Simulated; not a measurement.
An input (plane waves, PAW) for CeO2 in the fluorite structure that has something wrong with it:

```yaml
crystal:
  lattice:
    - [0.0, 2.7321286399, 2.7321286399]
    - [2.7321286399, 0.0, 2.7321286399]
    - [2.7321286399, 2.7321286399, 0.0]
  atoms:
    - { symbol: Ce, position: [0.0, 0.0, 0.0] }
    - { symbol: O, position: [0.25, 0.25, 0.25] }
    - { symbol: O, position: [0.75, 0.75, 0.75] }
basis:
  ecutwfc: 420
  ecutrho_ratio: 4
kpoints:
  mp_grid: { grid: [1, 1, 1] }
hamiltonian:
  xc: pbe
scf:
  occupations: { method: gaussian, width: 0.05 }
  max_iter: 60
output:
  forces: true
  stress: true
```

Launched as:
```sh
dft run input.yaml --threads 2 --pin off --max-ram 3072MiB --backend cpu --events-out ev --progress --plain --runs-dir out
```

What the program printed:

SCF trace (energy estimate counted from the last row):
```
iteration   ΔE (eV)  density residual (eV)
        1    -0.135                 1.71e0
        2    -1.590                 8.08e0
        3    -0.010                1.64e-1
        4    -0.162                 1.62e0
        5    -0.072                7.34e-1
        6  -2.8e-05                3.14e-5
        7  -1.0e-06                9.59e-6
        8  -1.0e-06                3.01e-6
        9     0.000                3.14e-7
       10     0.000                3.83e-8
```

```
SCF 1 converged in 10 iterations: F = -7720.719735 eV  dr2 = 3.83e-8
SCF converged after 10 iterations
Free energy (F): -7720.719735 eV
E sigma→0 (E₀):  -7720.719735 eV
Fermi energy:    11.647067 eV
--- Forces (eV/Å), atoms counted from 1 ---
  atom   1  Ce     0.00000000     0.00000000     0.00000000
  atom   2  O      0.00000000     0.00000000     0.00000000
  atom   3  O      0.00000000     0.00000000     0.00000000
--- Stress (GPa, compression-positive) ---
      -40.862263       0.000000       0.000000
        0.000000     -40.862263       0.000000
        0.000000       0.000000     -40.862263
  P = ⅓ Tr σ = -40.8623 GPa (-408.623 kbar)
```

What is wrong with it?

One k-point for a small cell. Against the sound input: kpoints.mp_grid.grid: [12, 12, 12] → [1, 1, 1] (the cap on iterations is only a precaution).

The run converged all the same; its pressure of -41 GPa shows the fault against the sound run's. Its energy lies -1631 meV/atom from the sound one. It ran for 0.68 s on 2 threads of Arm Neoverse N1 (shared host), peak memory 0.27 GiB. The run before the change (PBE, 420 eV, 12×12×12 mesh) gave:

```tsv
run	P (GPa)	gap on the mesh (eV)	cell moment (μB)	largest force component (eV/Å)
sound	0.0	1.90	–	0.000
spoiled	-40.9	3.31	–	0.000
```

The start was a prototype's sites filled with these elements; the Crystallography Open Database holds the compound in this structure.
